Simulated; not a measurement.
# MnO (Pm-3m): notebook

One crystal, MnO, is run at these levels: PBE; tasks: single point.

All numbers are computed with an electronic-structure code; they aren't measurements. Logs are shortened: lines on timing, memory, paths and dates and some standing lists are left out, and cuts for length are marked.

## Step 1: The structure

The structure is cubic, space group Pm-3m (No. 221). Conventional cell: a = 2.672 Å, b = 2.672 Å, c = 2.672 Å, α = 90.00°, β = 90.00°, γ = 90.00°. Around Mn (site symmetry m-3m) lie 8 O at 2.31 Å. O (site symmetry m-3m) is surrounded by 8 Mn at 2.31 Å.

Measurements of this composition are mostly on another form, of space group No. 225.

## Step 2: Single point, PBE

Contents of input.yaml:

```yaml
crystal:
  lattice:
    - [2.67238866, 0.0, 0.0]
    - [0.0, 2.67238866, 0.0]
    - [0.0, 0.0, 2.67238866]
  atoms:
    - { symbol: Mn, position: [0.0, 0.0, 0.0] }
    - { symbol: O, position: [0.5, 0.5, 0.5] }
hamiltonian:
  xc: pbe
  pseudopotentials: { kind: paw }
kpoints:
  mp_grid: { grid: [10, 10, 10] }
scf:
  occupations: { method: fermi_dirac, width: 0.05 }
output:
  forces: true
  stress: true
  eigenvalues: true
```

Potentials or basis: built-in PAW.

Run with:

```bash
$ dft run input.yaml --threads 2 --pin off --max-ram 5632MiB --backend cpu --events-out ev --progress --plain --runs-dir out
```

The program printed:

```text
Warning: RAYON_NUM_THREADS=2 ignored (pool sized by the plan → 2); use --threads N
Engine: dft, aarch64-unknown-linux-gnu
Pseudopotentials: kind: paw
Pseudopotential: Mn, paw, valence charge 15, recommended cutoff 420 eV (normal), Mn.paw
Pseudopotential: O, paw, valence charge 6, recommended cutoff 420 eV (normal), O.paw
Functional definition: PBE
  parameter kappa = 0.804
  parameter beta = 0.06672455060314922
  exchange = pbe_x(kappa = kappa, mu = beta*pi^2/3)
  correlation = pbe_c(beta = beta)
Crystal: 2 atoms, lattice volume = 19.085 Å³
Basis set: ecut = 420 eV, 365 PW (Γ), exchange–correlation on 36×36×36 points (8 copies of the dense FFT grid, shifted against one another)
Bands: 15, of which v1, the nominal top of the filled ones, is band 11 counted from 1 (10 counted from 0)
Symmetry: 48 space group operations
Space group: Pm-3m (ITA 221), of the structure as read, at distance tolerance 2.7e-5 Å
k-points: 56 of 1000
Non-local potential: Mn, projectors of the file, l = 0: 3, l = 1: 2, l = 2: 3, l = 3: 1
Non-local potential: O, projectors of the file, l = 0: 2, l = 1: 2, l = 2: 1
PAW form: soft (Blöchl's): semilocal exchange-correlation on the pseudo side does not see the compensation charge
PAW one-centre angular grid: Mn, 590 points (default); XC on 64 Gauss nodes
PAW one-centre angular grid: O, 110 points (default); XC on 64 Gauss nodes
Initial density: superposition of atomic densities (neutral atoms: chi_scale 0, normalization atom), corrected by the library's trained network
Initial wavefunctions: pseudopotential atomic-orbital guess
Functional: x = pbe(κ = 0.804, μ = 0.2195149727645171), c = pbe(β = 0.06672455060314922)
SCF iter   1: F=—  HF=-4463.977038 eV  |F-HF|=—  |Δ(HF+E_count)|=         —  Δρ=1.23e-2  dr2=2.38e-2  ethr=1.77e-3  ⟨swp⟩=3.7  Hψ=3462  notcnv=0
preconditioner: auto → none  [metal: Δε(μ)=0.007 eV  Ē_g=9.936 eV  σ=0.050 eV  W_gap=0.03  n_scr=6 (ndim 8)  ℏωp=30.6 eV  f_vac=0.000  D(μ)=3.69/eV (n_scr^D=80)  sad-step TF]
SCF iter   2: F=—  HF=-4463.975667 eV  |F-HF|=—  |Δ(HF+E_count)|=   1.37e-3  Δρ=8.36e-3  dr2=1.40e-2  ethr=1.13e-4  ⟨swp⟩=1.9  Hψ=1385  notcnv=0
SCF iter   3: F=—  HF=-4463.973659 eV  |F-HF|=—  |Δ(HF+E_count)|=   2.01e-3  Δρ=1.60e-3  dr2=4.32e-4  ethr=6.67e-5  ⟨swp⟩=1.3  Hψ=867  notcnv=0
SCF iter   4: F=—  HF=-4463.973583 eV  |F-HF|=—  |Δ(HF+E_count)|=   7.65e-5  Δρ=5.68e-4  dr2=3.00e-5  ethr=2.06e-6  ⟨swp⟩=2.6  Hψ=1404  notcnv=0
SCF iter   5: F=—  HF=-4463.973560 eV  |F-HF|=—  |Δ(HF+E_count)|=   2.32e-5  Δρ=8.44e-5  dr2=6.89e-7  ethr=1.43e-7  ⟨swp⟩=2.6  Hψ=1356  notcnv=0
SCF iter   6: F=-4463.973560 eV  HF=-4463.973560 eV  |F-HF|=2.57e-9  |Δ(HF+E_count)|=   5.98e-8  Δρ=7.95e-6  dr2=5.79e-9  ethr=4.76e-10  ⟨swp⟩=5.4  Hψ=3887  notcnv=0
SCF 1 converged in 6 iterations: F = -4463.973560 eV  dr2 = 5.79e-9
SCF converged after 6 iterations
Free energy (F): -4463.973560 eV
Harris-Foulkes:  -4463.973560 eV  (|F-HF|=2.57e-9)
Internal energy: -4463.944055 eV  (E = F + TS)
E sigma→0 (E₀):  -4463.958807 eV
Entropy (-TS):   -0.029505 eV (-14.752 meV/atom)
Fermi energy:    15.147614 eV
--- Per-component energies (eV) ---
  E_band       = -206.649139
  E_kinetic    = 476.640996
  E_local      = -2008.258275  (includes V_loc(G=0)·N_el)
  E_nonlocal   = 293.095102
  E_hartree    = 803.070720
  E_xc         = -185.365218
  E_vxc        = -236.948552  (∫ρ·V_xc dr)
  E_paw        = -1459.119602  (= ΣΔE_a)
  E_vpaw       = -337.318419  (= ΣTr[D̂ρ^β])
  E_aug_tail   = 0.002332  (compensation charges beyond the density's cutoff)
  E_ewald      = -2384.010111
  E_smearing   = -0.029505  (= −TS)
  E_closure    = 0.000000  (closes the sum)
  Σ components = -4463.973560   (vs F -4463.973560, Δ=0.00e0)
--- Forces (eV/Å), atoms counted from 1 ---
  atom   1  Mn    -0.00000000    -0.00000000    -0.00000000
  atom   2  O      0.00000000    -0.00000000     0.00000000
  max |Σ_I F_I| component: 9.66e-30 eV/Å
--- Stress (GPa, compression-positive) ---
      -28.141242       0.000000       0.000000
        0.000000     -28.141242       0.000000
        0.000000       0.000000     -28.141242
  P = ⅓ Tr σ = -28.1412 GPa (-281.412 kbar)
--- Band table (eV; the first three rows and the last of 56) ---
  k-point 0: bands = ["-64.3154", "-32.9885", "-32.9885", "-32.9885", "-5.4690", "11.6964", "11.6964", "11.6964", "12.4238", "12.4238", "15.4253", "15.4253", "15.4253", "15.9612", "30.6167"]
  k-point 1: bands = ["-64.3134", "-33.0082", "-32.9868", "-32.9868", "-5.3784", "10.7519", "11.6225", "11.6225", "12.4685", "12.9462", "15.4360", "15.5076", "15.5076", "16.5302", "30.0166"]
  k-point 2: bands = ["-64.3081", "-33.0596", "-32.9823", "-32.9823", "-5.1301", "9.2877", "11.4394", "11.4394", "12.5878", "13.6952", "15.4642", "15.7189", "15.7189", "17.6945", "28.5173"]
  k-point 55: bands = ["-64.2534", "-33.1412", "-33.1412", "-33.1412", "-3.0615", "8.0267", "8.0267", "8.0267", "16.1998", "16.1998", "16.6342", "16.6342", "16.6342", "22.2234", "22.2234"]
```

Run time: 0.63 s. Hardware: 2 threads of Arm Neoverse V2, shared host; peak memory 0.27 GiB.

What came out:

```yaml
Free_energy: -4463.9736 eV
Pressure: -28.1 GPa
Band_gap_on_the_k_mesh: none (metal or under the smearing width)
```

Caveat: the pressure on the cell as given is tens of GPa; the pressure holds a Pulay correction of +0.6 GPa for the finite cutoff; an odd number of electrons without spin polarisation forces a metal; a magnetic or distorted state may lie lower; the run has no spin polarisation; semilocal functionals often make such compounds metallic where correlation or magnetic order opens a gap, which also shifts bond lengths. With open d or f shells a metallic result of PBE can be an artefact of self-interaction; +U or a hybrid may open a gap.

## Step 3: Single point, PBE, collinear spin, ferromagnetic start

Changes to input.yaml since step 2:

```diff
@@ -6,3 +6,3 @@
   atoms:
-    - { symbol: Mn, position: [0.0, 0.0, 0.0] }
+    - { symbol: Mn, position: [0.0, 0.0, 0.0], spin: 4.0 }
     - { symbol: O, position: [0.5, 0.5, 0.5] }
@@ -11,2 +11,4 @@
   pseudopotentials: { kind: paw }
+magnetization:
+  spin_polarized: true
 kpoints:
```

Potentials or basis: built-in PAW.

Run with:

```bash
$ dft run input.yaml --threads 2 --pin off --max-ram 5632MiB --backend cpu --events-out ev --progress --plain --runs-dir out
```

It took 2.1 s on 2 threads of Arm Neoverse V2, shared host; peak memory 0.29 GiB.

The run converged. Its results:

| Property | Result |
| --- | --- |
| Free energy | -4465.0416 eV |
| Pressure | 5.6 GPa |
| Band gap on the k mesh | none (metal or under the smearing width) |
| Net moment | 4.19 μB per cell |
| Absolute moment | 4.19 μB per cell |
| Site moments | Mn +3.69; O +0.14 μB |

Levels at points of the mesh, in eV from the Fermi level:
Spin up:
```
              k point  band 9  band 10  band 11  band 12  band 13  band 14  band 15  band 16  band 17
   (0.00, 0.00, 0.00)   -3.02    -3.02    -1.35    -1.35    -1.35     0.33    14.98    14.98    19.17
  (0.00, 0.00, -0.50)   -3.64    -1.25    -0.79     0.25     0.25     5.50     7.91    14.80    16.89
 (0.00, -0.50, -0.50)   -2.37    -2.19    -2.11    -2.11    -0.57     6.27    10.43    10.43    15.93
(-0.50, -0.50, -0.50)   -0.52    -0.52     0.54     0.54     0.54     6.41     6.41     6.41    15.46
```
Spin down:
| k point | band 4 | band 5 | band 6 | band 7 | band 8 | band 9 | band 10 | band 11 | band 12 | band 13 |
| --- | --- | --- | --- | --- | --- | --- | --- | --- | --- | --- |
| (0.00, 0.00, 0.00) | -45.58 | -19.99 | -2.75 | -2.75 | -2.75 | -0.95 | -0.95 | 1.73 | 2.71 | 2.71 |
| (0.00, 0.00, -0.50) | -45.56 | -18.86 | -7.89 | -3.19 | -3.19 | -0.32 | 2.56 | 2.84 | 3.25 | 3.25 |
| (0.00, -0.50, -0.50) | -45.54 | -18.33 | -5.90 | -5.90 | -1.97 | -0.50 | 1.13 | 1.71 | 1.71 | 3.32 |
| (-0.50, -0.50, -0.50) | -45.75 | -17.48 | -6.32 | -6.32 | -6.32 | 3.38 | 3.38 | 3.59 | 3.59 | 3.59 |

Caveat: the pressure holds a Pulay correction of +0.7 GPa for the finite cutoff; a cell with one magnetic atom can't hold antiferromagnetic order, which such compounds often take; semilocal functionals often make such compounds metallic where correlation or magnetic order opens a gap, which also shifts bond lengths.

## Step 4: Single point, PBE, collinear spin, random start

Changes to input.yaml since step 3:

```diff
@@ -6,3 +6,3 @@
   atoms:
-    - { symbol: Mn, position: [0.0, 0.0, 0.0], spin: 4.0 }
+    - { symbol: Mn, position: [0.0, 0.0, 0.0], spin: -4.2 }
     - { symbol: O, position: [0.5, 0.5, 0.5] }
```

Potentials or basis: built-in PAW.

Run with:

```bash
$ dft run input.yaml --threads 2 --pin off --max-ram 5632MiB --backend cpu --events-out ev --progress --plain --runs-dir out
```

The program printed:

```text
Warning: RAYON_NUM_THREADS=2 ignored (pool sized by the plan → 2); use --threads N
[... 9 set-up lines as earlier in the session ...]
Crystal: 2 atoms, lattice volume = 19.085 Å³
Basis set: ecut = 420 eV, 365 PW (Γ), exchange–correlation on 36×36×36 points (8 copies of the dense FFT grid, shifted against one another)
Bands: 17, of which v1, the nominal top of the filled ones, is band 11 counted from 1 (10 counted from 0)
[... 2 set-up lines as earlier in the session ...]
Magnetic group: BNS 221.92 (UNI 1594), of the structure as read, at distance tolerance 2.7e-5 Å
k-points: 56 of 1000
[... 5 set-up lines as earlier in the session ...]
Initial density: superposition of atomic densities (chi_scale 0.1, normalization cell, long waves kept (reshape's long-wave potential 0.00 eV rms))
Starting moments: Σ|m| = 4.2 μB on 1 of 2 sites
[... 2 set-up lines as earlier in the session ...]
SCF iter   1: F=—  HF=-4464.994732 eV  |F-HF|=—  |Δ(HF+E_count)|=         —  Δρ=1.24e-1 (↑1.24e-1 ↓1.10e-1)  dr2=9.50e0  dr2_m=8.38e-2  M=-3.541 μB ∫|m|=3.665 μB  β_m=0.30  ethr=3.10e-3  ⟨swp⟩=3.8  Hψ=7734  notcnv=0
Mixer restart at iter 1: flushing history
preconditioner: auto → none  [metal: Δε(μ)=0.005 eV  Ē_g=13.227 eV  σ=0.050 eV  W_gap=0.02  n_scr=6 (ndim 8)  ℏωp=30.6 eV  f_vac=0.000  D(μ)=1.76/eV (n_scr^D=26)  sad-step TF]
SCF iter   2: F=—  HF=-4464.940805 eV  |F-HF|=—  |Δ(HF+E_count)|=   5.39e-2  Δρ=4.37e-2 (↑3.50e-2 ↓4.37e-2)  dr2=1.12e0  dr2_m=2.52e-2  M=-3.985 μB ∫|m|=3.986 μB  β_m=0.36  ethr=3.10e-3  ⟨swp⟩=3.6  Hψ=4845  notcnv=0  defer=97
SCF iter   3: F=—  HF=-4465.025313 eV  |F-HF|=—  |Δ(HF+E_count)|=   8.45e-2  Δρ=1.58e-2 (↑1.19e-2 ↓1.58e-2)  dr2=6.60e-2  dr2_m=1.29e-2  M=-4.102 μB ∫|m|=4.102 μB  β_m=0.53  ethr=3.10e-3  ⟨swp⟩=2.2  Hψ=3316  notcnv=0  defer=119
SCF iter   4: F=—  HF=-4465.044125 eV  |F-HF|=—  |Δ(HF+E_count)|=   1.88e-2  Δρ=1.13e-2 (↑9.73e-3 ↓1.13e-2)  dr2=2.55e-2  dr2_m=1.26e-2  M=-4.200 μB ∫|m|=4.200 μB  β_m=0.48  ethr=3.14e-4  ⟨swp⟩=2.9  Hψ=4097  notcnv=0  defer=117
SCF iter   5: F=—  HF=-4465.042151 eV  |F-HF|=—  |Δ(HF+E_count)|=   1.97e-3  Δρ=4.86e-3 (↑4.86e-3 ↓3.75e-3)  dr2=5.07e-3  dr2_m=2.15e-3  M=-4.174 μB ∫|m|=4.175 μB  β_m=0.74  ethr=1.21e-4  ⟨swp⟩=2.5  Hψ=3051  notcnv=0  defer=117
SCF iter   6: F=—  HF=-4465.042697 eV  |F-HF|=—  |Δ(HF+E_count)|=         —  Δρ=4.84e-3 (↑9.98e-4 ↓4.84e-3)  dr2=4.03e-3  dr2_m=8.66e-4  M=-4.195 μB ∫|m|=4.196 μB  β_m=0.74  ethr=2.42e-5  ⟨swp⟩=2.4  Hψ=3357  notcnv=0  defer=117
Mixer restart at iter 6: flushing history
SCF iter   7: F=—  HF=-4465.043826 eV  |F-HF|=—  |Δ(HF+E_count)|=   1.13e-3  Δρ=5.46e-3 (↑1.18e-3 ↓5.46e-3)  dr2=5.18e-3  dr2_m=9.30e-4  M=-4.175 μB ∫|m|=4.176 μB  β_m=0.49  ethr=1.92e-5  ⟨swp⟩=2.1  Hψ=3851  notcnv=0  defer=117
SCF iter   8: F=—  HF=-4465.041557 eV  |F-HF|=—  |Δ(HF+E_count)|=   2.27e-3  Δρ=4.41e-4 (↑2.25e-4 ↓4.41e-4)  dr2=1.47e-5  dr2_m=1.38e-5  M=-4.183 μB ∫|m|=4.185 μB  β_m=0.59  ethr=1.92e-5  ⟨swp⟩=2.3  Hψ=3705  notcnv=0  defer=118
SCF iter   9: F=—  HF=-4465.041579 eV  |F-HF|=—  |Δ(HF+E_count)|=   2.14e-5  Δρ=2.20e-4 (↑6.08e-5 ↓2.20e-4)  dr2=4.68e-6  dr2_m=2.48e-6  M=-4.185 μB ∫|m|=4.187 μB  β_m=0.59  ethr=7.00e-8  ⟨swp⟩=2.0  Hψ=3092  notcnv=0  defer=118
SCF iter  10: F=—  HF=-4465.041581 eV  |F-HF|=—  |Δ(HF+E_count)|=   2.07e-6  Δρ=3.39e-5 (↑3.08e-5 ↓3.39e-5)  dr2=8.85e-8  dr2_m=1.64e-7  M=-4.185 μB ∫|m|=4.186 μB  β_m=0.80  ethr=2.23e-8  ⟨swp⟩=2.3  Hψ=2654  notcnv=0  defer=118
SCF iter  11: F=—  HF=-4465.041581 eV  |F-HF|=—  |Δ(HF+E_count)|=   3.26e-8  Δρ=1.73e-5 (↑9.17e-6 ↓1.73e-5)  dr2=1.28e-8  dr2_m=2.90e-8  M=-4.185 μB ∫|m|=4.187 μB  β_m=0.90  ethr=4.21e-10  ⟨swp⟩=2.0  Hψ=2593  notcnv=0  defer=118
SCF iter  12: F=-4465.041581 eV  HF=-4465.041581 eV  |F-HF|=7.22e-9  |Δ(HF+E_count)|=   4.15e-9  Δρ=1.02e-5 (↑4.40e-6 ↓1.02e-5)  dr2=8.91e-9  dr2_m=7.16e-9  M=-4.185 μB ∫|m|=4.187 μB  ethr=6.09e-11  ⟨swp⟩=4.3  Hψ=6728  notcnv=0
SCF 1 converged in 12 iterations: F = -4465.041581 eV  dr2 = 8.91e-9
SCF converged after 12 iterations
Magnetization: -4.1854 μB (8.4073 up, 12.5927 down)
Absolute magnetization: 4.1866 μB (∫|ρ↑−ρ↓|, with the PAW one-centre terms)
Spin contamination: 0.0285 ħ² per cell (⟨S²⟩ above its minimum at these occupations)
Per-site moments (μB) at R_I (Å): [(-3.6948902593911415, 0.9546720431925003), (-0.1361699864863867, 0.9546720431925003)]
Free energy (F): -4465.041581 eV
Harris-Foulkes:  -4465.041581 eV  (|F-HF|=7.22e-9)
Internal energy: -4465.025107 eV  (E = F + TS)
E sigma→0 (E₀):  -4465.033344 eV
Entropy (-TS):   -0.016474 eV (-8.237 meV/atom)
Fermi energy:    15.223450 eV
--- Per-component energies (eV) ---
  E_band       = -200.833483
  E_kinetic    = 477.076337
  E_local      = -2020.675440  (includes V_loc(G=0)·N_el)
  E_nonlocal   = 301.040415
  E_hartree    = 811.909040
  E_xc         = -185.481082
  E_vxc        = -237.065907  (∫ρ·V_xc dr)
  E_paw        = -1464.886675  (= ΣΔE_a)
  E_vpaw       = -345.025116  (= ΣTr[D̂ρ^β])
  E_aug_tail   = 0.002410  (compensation charges beyond the density's cutoff)
  E_ewald      = -2384.010111
  E_smearing   = -0.016474  (= −TS)
  E_closure    = 0.000000  (closes the sum)
  Σ components = -4465.041581   (vs F -4465.041581, Δ=0.00e0)
--- Forces (eV/Å), atoms counted from 1 ---
  atom   1  Mn    -0.00000000     0.00000000    -0.00000000
  atom   2  O      0.00000000     0.00000000     0.00000000
  max |Σ_I F_I| component: 1.72e-29 eV/Å
--- Stress (GPa, compression-positive) ---
        5.588533      -0.000000       0.000000
       -0.000000       5.588533      -0.000000
        0.000000       0.000000       5.588533
  P = ⅓ Tr σ = 5.5885 GPa (55.885 kbar)
--- Band table (eV; the first three rows and the last of 112) ---
  k-point 0 ↑: bands = ["-61.6135", "-30.3592", "-30.3592", "-30.3592", "-4.7626", "12.4717", "12.4717", "12.4717", "14.2723", "14.2723", "16.9492", "17.9289", "17.9289", "17.9289", "31.4706", "31.4706", "35.8837"]
  k-point 1 ↑: bands = ["-61.6113", "-30.3811", "-30.3573", "-30.3573", "-4.6688", "11.6012", "12.4296", "12.4296", "14.3282", "14.7344", "17.5202", "17.9420", "17.9739", "17.9739", "30.9760", "31.3839", "35.6987"]
  k-point 2 ↑: bands = ["-61.6055", "-30.4381", "-30.3524", "-30.3524", "-4.4115", "10.0909", "12.3206", "12.3206", "14.4782", "15.5584", "17.9766", "18.0982", "18.0982", "18.6950", "29.6178", "31.1354", "35.1229"]
  k-point 55 ↓: bands = ["-65.8001", "-34.6822", "-34.6822", "-34.6822", "-2.4728", "7.9117", "7.9117", "7.9117", "14.7046", "14.7046", "15.7646", "15.7646", "15.7646", "21.6307", "21.6307", "21.6307", "30.6796"]
```

Wall time 2.1 s (2 threads of Arm Neoverse V2, shared host); peak memory 0.29 GiB.

Results:

```
Free energy            : -4465.0416 eV
Pressure               : 5.6 GPa
Band gap on the k mesh : none (metal or under the smearing width)
Net moment             : -4.19 μB per cell
Absolute moment        : 4.19 μB per cell
Site moments           : Mn -3.69; O -0.14 μB
```

Caveat: the pressure holds a Pulay correction of +0.7 GPa for the finite cutoff; a cell with one magnetic atom can't hold antiferromagnetic order, which such compounds often take; semilocal functionals often make such compounds metallic where correlation or magnetic order opens a gap, which also shifts bond lengths.

(Continued in part 2 of 2.)
